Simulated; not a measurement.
Equation of state of bismuth, fcc

Level of theory: DFT, PBE, plane waves (420 eV) with PAW, scalar-relativistic.

The cell is scaled uniformly from the relaxed one, with fractional coordinates and shape fixed. Energies are extrapolated to zero smearing, pressures are those at the given smearing. Magnetic state: spin not included.

```
V (Å³/atom)  E − E₀ (meV/atom)  P (GPa)
     28.027               86.8     8.63
     29.301               33.8     4.97
     30.575                6.6     2.09
     31.849                0.1    -0.19
     33.123                9.9    -2.00
     34.397               32.5    -3.43
     35.671               65.1    -4.55
```

(1) Fit a third-order Birch-Murnaghan equation.

Answers

(1) V₀ = 31.67 Å³/atom, B₀ = 52 GPa, B₀′ = 4.9.

Timing: 7 timed runs behind this (PBE equation of state) needed 2.1 to 3.7 s of wall time each (median 2.4 s), on one thread of Intel Xeon Platinum 8259CL (Skylake/Cascade Lake). The hosts were shared with other jobs. The program was a development build.
